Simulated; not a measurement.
The calculation used DFT PBE, scalar-relativistic, plane waves, PAW. Cutoff 420 eV, Γ-centred meshes of about 0.25 Å⁻¹ or finer for metals and 0.3 Å⁻¹ for insulators (2π included), Gaussian smearing. No spin polarisation.

Relaxed forms of Hg2TeF2:

Cell 1.

```cif
data_structure
_symmetry_space_group_name_H-M 'I4/mmm'
_symmetry_Int_Tables_number 139
_cell_length_a 4.4010
_cell_length_b 4.4010
_cell_length_c 14.3567
_cell_angle_alpha 90.000
_cell_angle_beta 90.000
_cell_angle_gamma 90.000
_cell_volume 278.07
loop_
_atom_site_label
_atom_site_type_symbol
_atom_site_symmetry_multiplicity
_atom_site_Wyckoff_symbol
_atom_site_fract_x
_atom_site_fract_y
_atom_site_fract_z
_atom_site_occupancy
Hg1 Hg 4 e 0.00000 0.00000 0.23522 1
Te1 Te 2 a 0.00000 0.00000 0.00000 1
F1 F 4 c 0.00000 0.50000 0.00000 1
```

Cell 2.

```cif
data_structure
_symmetry_space_group_name_H-M 'P4_2/mnm'
_symmetry_Int_Tables_number 136
_cell_length_a 5.2348
_cell_length_b 5.2348
_cell_length_c 9.9204
_cell_angle_alpha 90.000
_cell_angle_beta 90.000
_cell_angle_gamma 90.000
_cell_volume 271.85
loop_
_atom_site_label
_atom_site_type_symbol
_atom_site_symmetry_multiplicity
_atom_site_Wyckoff_symbol
_atom_site_fract_x
_atom_site_fract_y
_atom_site_fract_z
_atom_site_occupancy
Hg1 Hg 4 e 0.00000 0.00000 0.21022 1
Te1 Te 2 b 0.00000 0.00000 0.50000 1
F1 F 4 g 0.78967 0.21033 0.00000 1
```

Question: Order them by Kohn–Sham gap, widest first, and say which is lowest in energy.

Answer: Gaps on the mesh: 0.77 eV for cell 2, none for cell 1. Lowest in energy is cell 2; cell 1 lies 18 meV/atom higher. The lowest form also has the widest gap. Counting F or Te atoms around Hg (for each partner element, those within 1.25 times its shortest distance or 1.15 times the sum of covalent radii, where it is the nearest in units of that sum or under 1.3; the shortest distance is added where it is long for a bond): cell 1 (I4/mmm, 27.8 Å³/atom) has Hg 1 from 3.4 Å; cell 2 (P4_2/mnm, 27.2 Å³/atom) has Hg 1.

Gaps are read on each cell's k mesh and can be smaller between its points; Kohn–Sham gaps at this level usually fall short of measured ones, and a small gap can close altogether. For metals, differences of a few meV/atom aren't resolved. Spin–orbit coupling, which can matter for Hg and Te, is left out. Cells relaxed within their symmetry can be saddle points. Some candidate types were left out of the draw beforehand, so a known form may be missing.

Run times: of two of the runs behind this (PBE cell relaxation; inputs of 5 to 10 atoms), the shorter needed 3.1 min of wall time and the longer 3.4 min, on one thread of Arm Neoverse V2. Launch command: `dft run input.yaml --threads 1 --pin off --max-ram 2560MiB --backend cpu --events-out ev --progress --plain --runs-dir out`. The hosts were shared with other jobs. The program was a development build.
